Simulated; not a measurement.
# InTe: the cost of one run

Method: DFT PBE, scalar-relativistic, plane waves, PAW.

2 further runs of the same task are left out: 1 that didn't finish, 1 set aside as unsound or not needed.

## 1. The structure to begin with

The structure is cubic, space group F-43m (No. 216). The conventional cell has a = 6.789 Å, b = 6.789 Å, c = 6.789 Å, α = 90.00°, β = 90.00°, γ = 90.00°. In (site symmetry -43m) has 4 Te at 2.94 Å as nearest neighbours. Around Te (site symmetry -43m) lie 4 In at 2.94 Å.

Structure file:

```cif
data_structure
_symmetry_space_group_name_H-M 'P 1'
_symmetry_Int_Tables_number 1
_cell_length_a 4.8004
_cell_length_b 4.8004
_cell_length_c 4.8004
_cell_angle_alpha 60.000
_cell_angle_beta 60.000
_cell_angle_gamma 60.000
_cell_volume 78.22
loop_
_atom_site_label
_atom_site_type_symbol
_atom_site_fract_x
_atom_site_fract_y
_atom_site_fract_z
_atom_site_occupancy
In1 In 0.75000 0.75000 0.75000 1
Te1 Te 0.00000 0.00000 0.00000 1
```

Recipe of the guess: ordered superstructure of diamond (F-43m, No. 216). Lengths come from tabulated atomic sizes and are only a guess.

## 2. A first look at the guess

input.yaml reads:

```yaml
crystal:
  lattice:
    - [0.0, 3.39442447, 3.39442447]
    - [3.39442447, 0.0, 3.39442447]
    - [3.39442447, 3.39442447, 0.0]
  atoms:
    - { symbol: In, position: [0.75, 0.75, 0.75] }
    - { symbol: Te, position: [0.0, 0.0, 0.0] }
basis:
  ecutwfc: 420
kpoints:
  mp_grid: { grid: [4, 4, 4] }
hamiltonian:
  xc: pbe
scf:
  occupations: { method: gaussian, width: 0.1 }
  lower_state_search: "off"
output:
  forces: true
  stress: true
  eigenvalues: true
```

On the command line:

```sh
$ dft run input.yaml --threads 1 --pin off --max-ram 2048MiB --backend cpu --events-out ev --progress --plain --runs-dir out
```

Q: Estimate wall time and peak memory on 1 thread of Arm Neoverse V1, shared host.

About 1.7 s, with a peak of 0.32 GiB.
